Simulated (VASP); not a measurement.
A run of VASP 6.6.1 is set up as follows.

The input INCAR:

```
ALGO = Normal
EDIFF = 1E-7
ENCUT = 520
GGA = PS
ISIF = 2
ISMEAR = 0
ISPIN = 2
LASPH = T
LCHARG = T
LDAU = T
LDAUJ = 0 0
LDAUL = 3 -1
LDAUPRINT = 1
LDAUTYPE = 2
LDAUU = 8 0
LELF = T
LMAXMIX = 6
LORBIT = 11
LREAL = F
LVHAR = T
LWAVE = F
MAGMOM = 1.07 -0.01
NBANDS = 20
NELM = 150
PREC = Accurate
SIGMA = 0.05
```

File KPOINTS:

```
k-points
0
Gamma
  6 6 6
```

POSCAR

```
CeS
1.0
    0.0000000000      2.8830000200      2.8830000200
    2.8830000200      0.0000000000      2.8830000200
    2.8830000200      2.8830000200      0.0000000000
Ce S
1 1
Direct
    0.5000000000      0.5000000000      0.5000000000
    0.0000000000      0.0000000000      0.0000000000
```

Potentials or basis: VASP PAW PBE potentials, release 64 (Ce, S).

Command:

```bash
$ cat potpaw_PBE.64/Ce/POTCAR potpaw_PBE.64/S/POTCAR > POTCAR
$ mpirun -np 1 vasp_std > vasp.out
```

Estimate the band gap on the k mesh.

none (metal or under the smearing width).

Predict the site moments.

Ce +0.81; S -0.03 μB.

What does it give for the net moment?

0.98 μB per cell.

Estimate the pressure.

-5.6 GPa.

Eigenvalues of the final occupation matrices:
```
    site  spin  trace                         eigenvalues
site 1 f     1   0.77  0.01 0.01 0.01 0.01 0.25 0.25 0.25
site 1 f     2   0.05  0.00 0.00 0.00 0.00 0.01 0.01 0.01
```

Caveat: the magnetic or orbital state may not be the lowest; the PAW data sets were made with another functional, which shifts forces and pressure a little; spin-orbit coupling is left out, which moves the levels of the heavy elements. The state reached can hang on the start; a lower one may exist.

Cost: the PBEsol+U single point behind this (2 atoms in its input) took 82 s of wall time on one MPI rank of Intel Xeon Platinum 8375C (Ice Lake). The host was shared with other jobs.
